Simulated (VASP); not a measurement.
# TlBr: screened Coulomb integrals of an active space by constrained RPA

TlBr, molecule in box, 2 atoms in the cell. PBE, constrained RPA for the effective Coulomb interaction; PAW potentials Br_GW, Tl_d_GW (PBE set).

Room added around the molecule (Å): 8; Target states: HOMO-2 to LUMO+1; Empty bands asked for: 204; Cutoff of the response function (eV): 80.

## Input

INCAR.step1:
```
SYSTEM = TlBr
ENCUT = 350
PREC = Accurate
ISMEAR = -1
SIGMA = 0.02
LASPH = .TRUE.
EDIFF = 1E-7
GGA = PE
ALGO = Normal
NELM = 150
LWAVE = .TRUE.
LCHARG = .FALSE.
```

INCAR.step2, as INCAR.step1 but for:
```
- NELM = 150
+ NELM = 40
+ NELMIN = 12
+ NBANDS = 215
+ LOPTICS = .TRUE.
```

INCAR.step3:
```
ENCUT    = 350            # plane-wave cutoff, eV
PREC     = Accurate       # precision mode
ISMEAR   = -1             # smearing method
SIGMA    = 0.02           # smearing width, eV
LASPH    = True           # aspherical terms in the spheres
GGA      = PE             # functional
ALGO     = CRPA           # electronic algorithm
NBANDS   = 216            # bands
ENCUTGW  = 80             # cutoff of the response function
PRECFOCK = Fast         
LOCALIZED_BASIS= BLOCH        
LWAVE    = False          # write WAVECAR
LCHARG   = False          # write CHGCAR
NCRPA_BANDS= 9 10 11 12 13
NTARGET_STATES= 9 10 11 12 13 
```

KPOINTS:
```
k-points
0
Gamma
  1 1 1
```

POSCAR:
```
TlBr
1.0
    8.0000000000      0.0000000000      0.0000000000
    0.0000000000      8.0000000000      0.0000000000
    0.0000000000      0.0000000000     10.6200000000
Br Tl
1 1
Direct
    0.5000000000      0.5000000000      0.3767330100
    0.5000000000      0.5000000000      0.6232669900
```

Commands (each step's output is kept before the next begins):
```
cat potpaw_PBE.64/Br_GW/POTCAR potpaw_PBE.64/Tl_d_GW/POTCAR > POTCAR
cp INCAR.step1 INCAR
mpirun -np 4 vasp_std > vasp.out
cp INCAR.step2 INCAR
mpirun -np 4 vasp_std > vasp.out
cp INCAR.step3 INCAR
mpirun -np 4 vasp_std > vasp.out
```

## Result

- Screened Coulomb integral, mean over all pairs of target states (eV): 6.01
- Bare Coulomb integral, mean over all pairs (eV): 7.50

Target levels:

| Band | Energy (eV) | Occupation |
|---|---|---|
| 9 | -5.73 | 1.00 |
| 10 | -5.73 | 1.00 |
| 11 | -5.66 | 1.00 |
| 12 | -1.79 | 0.00 |
| 13 | -1.79 | 0.00 |

Screened density-density integrals (eV):

| Band | 9 | 10 | 11 | 12 | 13 |
|---|---|---|---|---|---|
| 9 | 8.14 | 7.56 | 6.58 | 4.94 | 4.85 |
| 10 | 7.56 | 8.14 | 6.58 | 4.85 | 4.94 |
| 11 | 6.58 | 6.58 | 6.99 | 5.39 | 5.39 |
| 12 | 4.94 | 4.85 | 5.39 | 6.43 | 5.95 |
| 13 | 4.85 | 4.94 | 5.39 | 5.95 | 6.43 |

Screened exchange integrals (eV):

| Band | 9 | 10 | 11 | 12 | 13 |
|---|---|---|---|---|---|
| 9 | 8.14 | 0.74 | 0.38 | 0.27 | 0.07 |
| 10 | 0.74 | 8.14 | 0.38 | 0.07 | 0.27 |
| 11 | 0.38 | 0.38 | 6.99 | 0.20 | 0.20 |
| 12 | 0.27 | 0.07 | 0.20 | 6.43 | 0.48 |
| 13 | 0.07 | 0.27 | 0.20 | 0.48 | 6.43 |

Bare density-density integrals (eV):

| Band | 9 | 10 | 11 | 12 | 13 |
|---|---|---|---|---|---|
| 9 | 11.55 | 10.84 | 8.96 | 5.52 | 5.41 |
| 10 | 10.84 | 11.55 | 8.96 | 5.41 | 5.52 |
| 11 | 8.96 | 8.96 | 9.16 | 6.18 | 6.18 |
| 12 | 5.52 | 5.41 | 6.18 | 7.59 | 7.03 |
| 13 | 5.41 | 5.52 | 6.18 | 7.03 | 7.59 |

Limits: bands 9 and 10 have equal energies; bands 12 and 13 have equal energies, and equal levels are mixed arbitrarily, so single integrals with them aren't fixed.

VASP 6.6.1 took 29 s on 4 cores (Intel Xeon Platinum 8488C (Sapphire Rapids)), a shared host.
